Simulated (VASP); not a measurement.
Crystal: TlGa.

```
CELL_PARAMETERS angstrom
0.00000 3.02488 3.02488
3.02488 0.00000 3.02488
3.02488 3.02488 0.00000
ATOMIC_POSITIONS crystal
Tl 0.00000 0.00000 0.00000
Ga 0.50000 0.50000 0.50000
```

The cell was built by a generator and needn't be a form met in nature.

- Program: VASP 6.6.1
- Task: relaxation of cell and atoms
- Functional: LDA
- Potentials or basis: VASP PAW LDA potentials, release 64 (Tl_d, Ga_d)
- Cutoff: 600 eV
- k mesh: 8 × 8 × 8
- Occupations: methfessel-paxton, width 0.2 eV
- Spin: no spin polarisation

At the start: pressure -4.8 GPa; volume 27.68 Å³/atom.

Task: How do energy, volume and symmetry change on relaxing?

Result: Over 6 steps the energy falls by 68.9 meV/atom and the volume is 23.66 Å³/atom (-14.5 %); space group Fm-3m (No. 225, to 0.05 Å).

The path:
```
step  energy change (eV)  largest force (eV/Å)  pressure (GPa)  volume (Å³)
   1              0.0000                0.0000           -4.76        55.35
   2             -0.1305                0.0000           -1.37        49.02
   3             -0.1376                0.0000           -0.15        47.56
   4             -0.1377                0.0000           -0.05        47.38
   5             -0.1377                0.0000            0.08        47.23
   6             -0.1377                0.0000            0.03        47.32
```

Final structure:
```
Tl Ga
1.0
     0.00000    2.87079    2.87079
     2.87079    0.00000    2.87079
     2.87079    2.87079    0.00000
Tl Ga
1 1
Cartesian
  2.8708 2.8708 0.0000
  2.8708 2.8708 2.8708
```

Timing: the LDA cell relaxation behind this (2 atoms in its input) took 52 s (wall time) on one MPI rank of Intel Xeon 6975P-C (Granite Rapids). The command was `mpirun -np 1 vasp_std > vasp.out`. The host was shared with other jobs.
